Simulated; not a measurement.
Level of theory: DFT PBE, scalar-relativistic, plane waves, PAW. All cells share a 420 eV cutoff and Γ-centred k meshes spaced at most about 0.3 Å⁻¹ (about 0.25 or finer for metals, 2π included). No spin polarisation.

Each guess is relaxed in cell and atoms at zero pressure, on a coarse mesh first where it starts far from rest and then on a converged one. The steps can't lower the symmetry of the start, but it can rise. Energies are static (0 K, no zero-point motion).

Two unrelaxed guesses for BeAs:

A.

```xyz
4
Lattice="3.4813 0.0000 0.0000 0.0000 3.4813 0.0000 0.0000 0.0000 5.0965" Properties=species:S:1:pos:R:3 pbc="T T T"
Be    0.0000    0.0000    0.0000
Be    1.7407    1.7407    0.0000
As    0.0000    1.7407    1.3537
As    1.7407    0.0000    3.7428
```

B.

```xyz
2
Lattice="1.6467 0.9507 2.7130 -1.6467 0.9507 2.7130 0.0000 -1.9014 2.7130" Properties=species:S:1:pos:R:3 pbc="T T T"
Be    0.0000    0.0000    4.0696
As    0.0000    0.0000    0.0000
```

Problem. Which guess leads to the lower structure, and by how much?

Solution. A ends lower, by 152 meV/atom. A: P4/nmm at 15.4 Å³/atom → P4/nmm at 19.7 Å³/atom; B: R-3m at 12.7 Å³/atom → Fm-3m (rock salt type) at 14.1 Å³/atom. Counting As atoms around Be (those within 1.25 times the shortest such distance or 1.15 times the sum of covalent radii), the end of A has Be 4 and the end of B has Be 6. End of A. Conventional cell: a = 3.228 Å, c = 7.575 Å. Around Be lie 4 Be at 2.28 Å and 4 As at 2.32 Å; around As lie 4 Be at 2.32 Å. End of B. Conventional cell: a = 4.829 Å. Be is surrounded by 6 As at 2.41 Å; As is surrounded by 6 Be at 2.41 Å.

Cells without such a test can be saddle points. Shaken at random and relaxed again, the end of A falls into a cell with space group Pmmn (No. 59), 36 meV/atom lower and the lowest form computed, so it is a saddle point or a shallow minimum. Even the lowest of the cells shown lies +0.06 eV/atom against the elements. Weakly bound directions are ill-defined at this level, which has no dispersion term (P4/nmm), and this can change margins and order among such cells. In Fm-3m an odd number of electrons in the primitive cell allows no gap without spin; a larger cell or a magnetic state could open one. Some candidate types were left out of the draw beforehand, so a known form may be missing.
